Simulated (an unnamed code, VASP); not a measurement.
**One calculation of CaO, two programs**

File INCAR:

```
SYSTEM = CaO
  PREC = Accurate
  ENCUT = 600
  EDIFF = 1E-6
  ISMEAR = 0
  SIGMA = 0.02
  LREAL = .False.
  LASPH = .True.
  NELM = 100
  ALGO = Normal
  ISIF = 3
  LWAVE = .False.
  LCHARG = .False.
  GGA = PE
  IBRION = 2
  NSW = 100
  EDIFFG = -0.01
```

Contents of KPOINTS:

```
regular mesh
0
Gamma
  9 9 8
  0 0 0
```

Contents of POSCAR:

```
CaO
1.0
    3.3002833230      0.0000000000      0.0000000000
   -1.6501416615      2.8581291974      0.0000000000
    0.0000000000      0.0000000000      2.9986301491
Ca O
1 1
Direct
    0.6666666667      0.3333333333      0.0000000000
    0.3333333333      0.6666666667      0.5000000000
```

Input for the unnamed code:

```yaml
crystal:
  lattice:
    - [3.300283323, 0.0, 0.0]
    - [-1.6501416615, 2.8581291974, 0.0]
    - [0.0, 0.0, 2.9986301491]
  atoms:
    - { symbol: Ca, position: [0.6666666667, 0.3333333333, 0.0] }
    - { symbol: O, position: [0.3333333333, 0.6666666667, 0.5] }
basis:
  ecutwfc: 420
kpoints:
  mp_grid: { grid: [9, 9, 8] }
hamiltonian:
  xc: pbe
scf:
  occupations: { method: gaussian, width: 0.02 }
output:
  forces: true
  stress: true
  eigenvalues: true
  write_density: true
  write_potential: true
  elf: true
  volumetric_format: npy
relax:
  adjacent_minimum: "off"
  f_tol: 0.01
  max_steps: 80
  cell: { stress_tol: 0.05 }
```

Alike in both runs: task relaxation of cell and atoms; functional PBE; k mesh 9 × 9 × 8; occupations gaussian, width 0.02 eV; no spin polarisation.

```csv
,VASP,unnamed code
version,VASP 6.6.1,unnamed code
potentials or method,"VASP PAW PBE potentials, release 64 (Ca_sv, O)","scalar-relativistic, plane waves, PAW"
plane-wave cutoff (eV),600,420
valence electrons in the cell,16,16
```

|  | VASP | unnamed code | unnamed code less VASP |
| --- | --- | --- | --- |
| gap on the k mesh at the Fermi level, each at its own relaxed structure (eV) | 3.31 | 3.33 | +0.021 |
| relaxed volume (Å³/atom) | 14.20 | 14.14 | -0.061 |
| relaxed cell length with the largest relative difference (Å) | 3.004 | 2.999 | -0.0051 |

Caveats: an odd mesh through Γ misses points on the zone boundary, where band edges often lie. A hybrid or GW would open this gap; PBE tends to underestimate it.

Cost of the runs:

- unnamed code: 4.1 s of wall time on 1 thread of an Arm Neoverse V2, started by `dft run input.yaml --threads 1 --pin off --max-ram 2048MiB --backend cpu --events-out ev --progress --plain --runs-dir out`.

Each time is that of a single run on a shared host, so it is rough. The unnamed code's time covers its whole relaxation, of 2 steps. The unnamed code was a development build. These times show the scale of the cost.
